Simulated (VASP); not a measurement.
# CsH (Fm-3m) in VASP: further runs

The runs below take CsH through single point, with PBE.

Everything below comes from runs of VASP 6.6.1. Logs are shortened: lines on timing, memory, paths and dates and some standing lists are left out, and cuts for length are marked.

### 1 The crystal as given

It takes space group Fm-3m (No. 225, cubic). Conventional cell: a = 6.379 Å, b = 6.379 Å, c = 6.379 Å, α = 90.00°, β = 90.00°, γ = 90.00°. Around Cs (site symmetry m-3m) lie 6 H at 3.19 Å. Around H (site symmetry m-3m) lie 6 Cs at 3.19 Å.

The cell was built by a generator and needn't be a form met in nature.

### 2 Single point, PBE

INCAR reads:

```
SYSTEM = CsH
ALGO     = Fast           ! electronic algorithm
EDIFF    = 1E-6           ! SCF threshold, eV
ENCUT    = 520            ! plane-wave cutoff, eV
GGA      = PE             ! functional
ISIF     = 2              ! what is computed and relaxed
ISMEAR   = 0              ! smearing method
LASPH    = .TRUE.         ! aspherical terms in the spheres
LCHARG   = .FALSE.        ! write CHGCAR
LREAL    = .FALSE.        ! projectors in reciprocal space
LWAVE    = .FALSE.        ! write WAVECAR
NBANDS   = 12             ! bands
NELM     = 60             ! most SCF steps
PREC     = Accurate       ! precision mode
SIGMA    = 0.01           ! smearing width, eV
```

KPOINTS reads:

```
k-points
0
G
  6 6 6
  0 0 0
```

POSCAR reads:

```
CsH
1.0
    0.0000000000      3.1892664303      3.1892664303
    3.1892664303      0.0000000000      3.1892664303
    3.1892664303      3.1892664303      0.0000000000
Cs H
1 1
Direct
    0.0000000000      0.0000000000      0.0000000000
    0.5000000000      0.5000000000      0.5000000000
```

Potentials or basis: VASP PAW PBE potentials, release 64 (Cs_sv, H).

On the command line:

```bash
cat potpaw_PBE.64/Cs_sv/POTCAR potpaw_PBE.64/H/POTCAR > POTCAR
mpirun -np 1 vasp_std > vasp.out
```

OUTCAR:

```text
SYSTEM = CsH
   EDIFF = 1E-6
   ENCUT = 520
   GGA = PE
   ISIF = 2
   ISMEAR = 0
   LASPH = .TRUE.
   LREAL = .FALSE.
   NELM = 60
   PREC = Accurate

 ion  position               nearest neighbor table
   1  0.000  0.000  0.000-
   2  0.500  0.500  0.500-

  LATTYP: Found a face centered cubic cell.
 ALAT       =     6.3785328606

  Lattice vectors:

 A1 = (   0.0000000000,   3.1892664303,   3.1892664303)
 A2 = (   3.1892664303,   0.0000000000,   3.1892664303)
 A3 = (   3.1892664303,   3.1892664303,   0.0000000000)

Analysis of symmetry for initial positions (statically):
=====================================================================
 Subroutine PRICEL returns:
 Original cell was already a primitive cell.

 Routine SETGRP: Setting up the symmetry group for a
 face centered cubic supercell.

 Subroutine GETGRP returns: Found 48 space group operations
 (whereof 48 operations were pure point group operations)
 out of a pool of 48 trial point group operations.

The static configuration has the point symmetry O_h .

Analysis of symmetry for dynamics (positions and initial velocities):
=====================================================================
 Subroutine PRICEL returns:
 Original cell was already a primitive cell.

 Routine SETGRP: Setting up the symmetry group for a
 face centered cubic supercell.

 Subroutine GETGRP returns: Found 48 space group operations
 (whereof 48 operations were pure point group operations)
 out of a pool of 48 trial point group operations.

The dynamic configuration has the point symmetry O_h .

 Subroutine INISYM returns: Found 48 space group operations
 (whereof 48 operations are pure point group operations),
 and found     1 'primitive' translations

----------------------------------------------------------------------------------------

                                     Primitive cell

  volume of cell :      64.8787

  direct lattice vectors                    reciprocal lattice vectors
     0.000000000  3.189266430  3.189266430    -0.156775864  0.156775864  0.156775864
     3.189266430  0.000000000  3.189266430     0.156775864 -0.156775864  0.156775864
     3.189266430  3.189266430  0.000000000     0.156775864  0.156775864 -0.156775864

  length of vectors
     4.510303840  4.510303840  4.510303840     0.271543762  0.271543762  0.271543762

  position of ions in fractional coordinates (direct lattice)
     0.000000000  0.000000000  0.000000000
     0.500000000  0.500000000  0.500000000

  ion indices of the primitive-cell ions
   primitive index   ion index
                 1           1
                 2           2

----------------------------------------------------------------------------------------

 KPOINTS: k-points

Automatic generation of k-mesh.
 Grid dimensions read from file:
 generate k-points for:    6    6    6

 Generating k-lattice:

  Cartesian coordinates                     Fractional coordinates (reciprocal lattice)
    -0.026129311  0.026129311  0.026129311     0.166666667  0.000000000  0.000000000
     0.026129311 -0.026129311  0.026129311     0.000000000  0.166666667  0.000000000
     0.026129311  0.026129311 -0.026129311     0.000000000  0.000000000  0.166666667

  Length of vectors
     0.045257294  0.045257294  0.045257294

  Shift w.r.t. Gamma in fractional coordinates (k-lattice)
     0.000000000  0.000000000  0.000000000

 Subroutine IBZKPT returns following result:
 ===========================================

 Found     16 irreducible k-points:

 Following reciprocal coordinates:
            Coordinates               Weight
  0.000000  0.000000  0.000000      1.000000
  0.166667  0.000000  0.000000      8.000000
  0.333333  0.000000  0.000000      8.000000
  0.500000  0.000000  0.000000      4.000000
  0.166667  0.166667  0.000000      6.000000
  0.333333  0.166667  0.000000     24.000000
[... 8 lines left out ...]
 -0.333333  0.333333  0.166667     24.000000
 -0.333333  0.500000  0.166667     12.000000
   k-points           NKPTS =     16   k-points in BZ     NKDIM =     16   number of bands    NBANDS=     12
   number of dos      NEDOS =    301   number of ions     NIONS =      2
   total plane-waves  NPLWV =  46656
   dimension x,y,z NGX =    36 NGY =   36 NGZ =   36
   dimension x,y,z NGXF=    72 NGYF=   72 NGZF=   72
   ions per type =               1   1
   NGX,Y,Z   is equivalent  to a cutoff of  13.27, 13.27, 13.27 a.u.
   NGXF,Y,Z  is equivalent  to a cutoff of  26.54, 26.54, 26.54 a.u.
 SYSTEM =  CsH
   PREC   = accura    normal or accurate (medium, high low for compatibility)
   ISTART =      0    job   : 0-new  1-cont  2-samecut
   ICHARG =      2    charge: 1-file 2-atom 10-const
   ISPIN  =      1    spin polarized calculation?
   LNONCOLLINEAR =      F non collinear calculations
   LSORBIT =      F    spin-orbit coupling
   LASPH  =      T    aspherical Exc in radial PAW
   ENCUT  =  520.0 eV  38.22 Ry    6.18 a.u.   8.39  8.39  8.39*2*pi/ulx,y,z
   NELM   =     60;   NELMIN=  2; NELMDL= -5     # of ELM steps
   EDIFF  = 0.1E-05   stopping-criterion for ELM
   LREAL  =      F    real-space projection
   EDIFFG = 0.1E-04   stopping-criterion for IOM
   NSW    =      0    number of steps for IOM
   IBRION =     -1    ionic relax: 0-MD 1-quasi-New 2-CG
   NFREE  =      0    steps in history (QN), initial steepest desc. (CG)
   ISIF   =      2    stress and relaxation
   ISYM   =      2    0-nonsym 1-usesym 2-fastsym
   POTIM  = 0.5000    time-step for ionic-motion
   TEBEG  =    0.0;   TEEND  =   0.0 temperature during run
   PSTRESS=    0.0 pullay stress
   NELECT =      10.0000    total number of electrons
   NUPDOWN=      -1.0000    fix difference up-down
   EMIN   =  10.00;   EMAX   =-10.00  energy-range for DOS
   EFERMI =   0.00;   METHOD = LEGACY
   ISMEAR =     0;   SIGMA  =   0.01  broadening in eV -4-tet -1-fermi 0-gaus
   EFERMI_NEDOS =   21; number of points for ismear=-14 and -15
   IALGO  =     68    algorithm
   IMIX   =      4    mixing-type and parameters
     AMIX     =   0.40;   BMIX     =  1.00
     AMIX_MAG =   1.60;   BMIX_MAG =  1.00
  volume/ion in A,a.u.               =      32.44       218.91
  Fermi-wavevector in a.u.,A,eV,Ry     =   0.877756  1.658719 10.482696  0.770456
  Thomas-Fermi vector in A             =   1.997749
   LORBIT       =      0    0 simple, 1 ext, 2 COOP (PROOUT), +10 PAW based schemes
   GGA     = PE    functional components
   LHFCALC =     F    Hartree Fock is set to
   AEXX    =    0.0000 exact exchange contribution
   IVDW    =     0    specifies the selected vdW correction
   LEPSILON=     F    determine dielectric tensor
   LRPA    =     F    only Hartree local field effects (RPA)
 non-spin polarized calculation
 RMM-DIIS sequential band-by-band and
 Gauss-broadening in eV      SIGMA  =   0.01
  energy-cutoff  :      520.00
  volume of cell :       64.88
 maximum number of plane-waves:      1807
 NGX is ok and might be reduce to    36
   NGX = 17   NGY = 17   NGZ = 17

 number of electron      10.0000000 magnetization

 number of electron       9.9999999 magnetization

 Free energy of the ion-electron system (eV)
  ---------------------------------------------------
  ext. energy  EPLUGINS =         0.00000000
  ---------------------------------------------------
  free energy    TOTEN  =        -4.54973663 eV

  energy without entropy =       -4.54973663  energy(sigma->0) =       -4.54973663

 E-fermi :   0.1961     XC(G=0):  -7.2053

 val. band max:        0.1040114817   @ k =   0.5000   0.0000   0.0000
 cond. band min:       2.4179162001   @ k =   0.5000   0.0000   0.0000
 fundamental gap:      2.3139047184
 Fermi energy:         0.1961266172

 k-point     1 :       0.0000    0.0000    0.0000
  band No.  band energies     occupation
      1     -21.3298      2.00000
      2      -7.7941      2.00000
      3      -7.7941      2.00000
      4      -7.7941      2.00000
      5      -1.5952      2.00000
      6       5.3299      0.00000
      7       5.3299      0.00000
      8       5.3299      0.00000
      9       5.9805      0.00000
     10       7.0800      0.00000
     11       7.0800      0.00000
     12       9.1309      0.00000

 k-point     2 :       0.1667    0.0000    0.0000
  band No.  band energies     occupation
      1     -21.3108      2.00000
      2      -8.0251      2.00000
      3      -7.8175      2.00000
      4      -7.8175      2.00000
      5      -1.1970      2.00000
      6       4.4937      0.00000
      7       5.4765      0.00000
      8       5.4765      0.00000
      9       5.8527      0.00000
     10       6.6825      0.00000
     11       6.6825      0.00000
     12      10.1811      0.00000

 k-point     3 :       0.3333    0.0000    0.0000
  band No.  band energies     occupation
      1     -21.2725      2.00000
      2      -8.4334      2.00000
      3      -7.8633      2.00000
      4      -7.8633      2.00000
      5      -0.3806      2.00000
      6       3.0955      0.00000
      7       5.1333      0.00000
      8       5.1333      0.00000
      9       6.5098      0.00000
     10       7.3970      0.00000
     11       7.3970      0.00000
     12      11.7234      0.00000

 k-point     4 :       0.5000    0.0000    0.0000
  band No.  band energies     occupation
      1     -21.2531      2.00000
      2      -8.6176      2.00000
      3      -7.8858      2.00000
      4      -7.8858      2.00000
      5       0.1040      2.00000
      6       2.4179      0.00000
      7       4.8867      0.00000
      8       4.8867      0.00000
      9       7.5253      0.00000
     10       8.4051      0.00000
     11       8.4051      0.00000
     12       9.7844      0.00000

 k-point     5 :       0.1667    0.1667    0.0000
  band No.  band energies     occupation
      1     -21.3046      2.00000
      2      -8.0176      2.00000
      3      -7.8631      2.00000
      4      -7.8631      2.00000
      5      -1.1352      2.00000
      6       4.5686      0.00000
      7       4.8990      0.00000
      8       5.7078      0.00000
      9       5.7078      0.00000
     10       6.8192      0.00000
     11       7.3530      0.00000
     12      10.5893      0.00000
[... 108 lines left out ...]
      1     -21.2288      2.00000
      2      -8.4953      2.00000
      3      -8.0615      2.00000
      4      -8.0615      2.00000
      5      -1.0436      2.00000
      6       3.3010      0.00000
      7       5.8069      0.00000
      8       8.0775      0.00000
      9       8.4875      0.00000
     10       8.4977      0.00000
     11       8.4977      0.00000
     12       8.9272      0.00000

 k-point    14 :       0.5000    0.3333    0.1667
  band No.  band energies     occupation
      1     -21.2474      2.00000
      2      -8.3975      2.00000
      3      -8.1014      2.00000
      4      -7.9598      2.00000
      5      -0.5169      2.00000
      6       3.9322      0.00000
      7       3.9963      0.00000
      8       5.8782      0.00000
      9       7.0489      0.00000
     10       7.9045      0.00000
     11       8.9206      0.00000
     12      10.1345      0.00000

 k-point    15 :      -0.3333    0.3333    0.1667
  band No.  band energies     occupation
      1     -21.2346      2.00000
      2      -8.4123      2.00000
      3      -8.1921      2.00000
      4      -8.0076      2.00000
      5      -0.4564      2.00000
      6       3.6608      0.00000
      7       4.4970      0.00000
      8       5.7023      0.00000
      9       7.6610      0.00000
     10       7.8354      0.00000
     11       9.1938      0.00000
     12       9.5197      0.00000

 k-point    16 :      -0.3333    0.5000    0.1667
  band No.  band energies     occupation
      1     -21.2285      2.00000
      2      -8.3932      2.00000
      3      -8.1768      2.00000
      4      -8.0939      2.00000
      5      -0.7342      2.00000
      6       3.7924      0.00000
      7       4.9746      0.00000
      8       5.7855      0.00000
      9       8.3588      0.00000
     10       8.8343      0.00000
     11       8.9366      0.00000
     12       9.2167      0.00000

------------------------ aborting loop because EDIFF is reached ----------------------------------------

  FORCE on cell =-STRESS in cart. coord.  units (eV):
  Direction    XX          YY          ZZ          XY          YZ          ZX
  --------------------------------------------------------------------------------------
  -------------------------------------------------------------------------------------
  Total        0.1085489      0.1085489      0.1085489      0.0000000      0.0000000      0.0000000
  in kB        2.6806107      2.6806107      2.6806107      0.0000000      0.0000000      0.0000000
  external PRESSURE =       2.6806107 kB  Pullay stress =       0.0000000 kB

 VOLUME and BASIS-vectors are now :
 -----------------------------------------------------------------------------
  energy-cutoff  :      520.00
  volume of cell :       64.88
      direct lattice vectors                 reciprocal lattice vectors
     0.000000000  3.189266430  3.189266430    -0.156775864  0.156775864  0.156775864
     3.189266430  0.000000000  3.189266430     0.156775864 -0.156775864  0.156775864
     3.189266430  3.189266430  0.000000000     0.156775864  0.156775864 -0.156775864

 POSITION                                       TOTAL-FORCE (eV/Angst)
 -----------------------------------------------------------------------------------
      0.00000      0.00000      0.00000         0.000000     -0.000000      0.000000
      3.18927      3.18927      3.18927        -0.000000      0.000000     -0.000000
 -----------------------------------------------------------------------------------
    total drift:                               -0.000000      0.000000      0.000000

  FREE ENERGIE OF THE ION-ELECTRON SYSTEM (eV)
  ---------------------------------------------------
  free  energy   TOTEN  =        -4.5497366319 eV

  energy  without entropy=       -4.5497366319  energy(sigma->0) =       -4.54973663
```

Run time: 7.7 s. Hardware: 1 thread of Intel Xeon Platinum 8559C (Emerald Rapids), shared host; peak memory 0.19 GiB.

What came out:

```yaml
Free_energy: -4.5497 eV
Pressure: 0.3 GPa
Band_gap_on_the_k_mesh: 2.31 eV, direct
```

Caveat: spin-orbit coupling is left out, which moves the levels of the heavy elements.

### 3 Single point, PBE

INCAR reads:

```
SYSTEM = CsH
PREC = Accurate
ENCUT = 520
EDIFF = 1E-7
ISMEAR = 0
SIGMA = 0.01
LREAL = .FALSE.
LASPH = .TRUE.
NELM = 80
ALGO = Normal
ISIF = 2
LWAVE = .FALSE.
LCHARG = .FALSE.
GGA = PE
NBANDS = 12
```

KPOINTS reads:

```
regular mesh
0
G
  8 8 1
  0 0 0
```

POSCAR is that of step 2.

Potentials or basis: VASP PAW PBE potentials, release 64 (Cs_sv, H).

On the command line:

```bash
cat potpaw_PBE.64/Cs_sv/POTCAR potpaw_PBE.64/H/POTCAR > POTCAR
mpirun -np 1 vasp_std > vasp.out
```

Wall time 9.9 s (1 thread of Intel Xeon Platinum 8559C (Emerald Rapids), shared host); peak memory 0.2 GiB.

Results (log left out):

```
Free energy            : -4.3961 eV
Pressure               : 2.8 GPa
Band gap on the k mesh : 2.41 eV, direct
```

Levels at points of the mesh, in eV from the valence-band top:
| k point | band 2 | band 3 | band 4 | band 5 | band 6 | band 7 | band 8 | band 9 |
| --- | --- | --- | --- | --- | --- | --- | --- | --- |
| (0.00, 0.00, 0.00) | -7.67 | -7.67 | -7.67 | -1.67 | 5.37 | 5.37 | 5.37 | 5.88 |
| (0.50, 0.00, 0.00) | -8.51 | -7.76 | -7.76 | 0.00 | 2.41 | 4.92 | 4.92 | 7.46 |
| (0.50, 0.50, 0.00) | -8.39 | -7.94 | -7.94 | -1.14 | 3.30 | 5.78 | 8.05 | 8.49 |

Caveat: the k mesh is coarse (spacing up to 1.71 Å⁻¹), so the values aren't converged; spin-orbit coupling is left out, which moves the levels of the heavy elements; an odd mesh through Γ misses points on the zone boundary, where band edges often lie.
